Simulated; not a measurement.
The calculation used DFT PBE, scalar-relativistic, plane waves, PAW. Plane waves to 420 eV, a 6×6×4 mesh through Γ for the 10-atom cell and 0.02 eV Gaussian smearing; no spin polarisation.

Energies over the elements count from the elements' standard structures at the same level (O₂ as a molecule), with no fitted energy shifts.

Question: Give a relaxed trial structure of a triclinic wide-gap insulator made of La, O and Y, with a gap near 3.4 eV, a formation energy near −3.35 eV/atom and about 18 Å³ per atom, in a cell of 10 atoms. Its symmetry should be P1 (No. 1).

Answer: La3YO6, space group P1 (No. 1). Around La on its first site lie 5 O at 2.36–2.54 Å, 1 O at 2.72 Å, 1 O at 3.21 Å, 4 Y at 3.42–3.79 Å and 2 La at 3.69 Å; around La on its second site lie 5 O at 2.34–2.42 Å, 1 O at 2.89 Å and 2 Y at 3.52–3.55 Å; around Y lie 5 O at 2.22–2.31 Å, 1 O at 2.52 Å and 6 La at 3.42–3.79 Å; O on its first site is surrounded by 2 Y at 2.27–2.31 Å, 1 La at 2.41 Å, 1 La at 2.72 Å and 1 O at 2.80 Å; 6 more sites not described.

```cif
data_structure
_symmetry_space_group_name_H-M 'P1'
_symmetry_Int_Tables_number 1
_cell_length_a 4.3627
_cell_length_b 4.5208
_cell_length_c 9.4660
_cell_angle_alpha 82.875
_cell_angle_beta 80.533
_cell_angle_gamma 88.647
_cell_volume 182.73
loop_
_atom_site_label
_atom_site_type_symbol
_atom_site_symmetry_multiplicity
_atom_site_Wyckoff_symbol
_atom_site_fract_x
_atom_site_fract_y
_atom_site_fract_z
_atom_site_occupancy
La1 La 1 a 0.23863 0.87527 0.61421 1
La2 La 1 a 0.44585 0.70711 0.08648 1
La3 La 1 a 0.84341 0.12366 0.30393 1
Y1 Y 1 a 0.65640 0.28271 0.79735 1
O1 O 1 a 0.58881 0.77184 0.82740 1
O2 O 1 a 0.32932 0.94971 0.35922 1
O3 O 1 a 0.56268 0.21520 0.03680 1
O4 O 1 a 0.75239 0.09439 0.55450 1
O5 O 1 a 0.17719 0.33551 0.72489 1
O6 O 1 a 0.90532 0.64461 0.19521 1
```

The volume per atom is 18.27 Å³, the density is 5.47 g/cm³ and the formation energy is −3.345 eV/atom. The gap on the 6×6×4 mesh of the 10-atom cell is 3.40 eV.

The structure comes from a generated guess, relaxed at this level; another structure or a mixture of phases may lie lower. The answer needn't be unique; the calculation gave this one.

Kohn–Sham gaps at this level usually fall short of measured ones. A later test with randomly moved atoms came back to the same energy, though modes that don't fit the test's cell weren't probed.

Wall times with 10 atoms in the input, where recorded: PBE single point, 18 s; PBE cell relaxation (2 runs), 5.8 to 16 min each. They ran on 4 threads of Intel Xeon at 2.5 GHz (Skylake/Cascade Lake). Launch command: `dft run input.yaml --threads 4 --pin off --max-ram 8192MiB --backend cpu --events-out ev --progress --plain --runs-dir out`. This isn't a like-for-like benchmark. The hosts were shared, and the program was a development build.
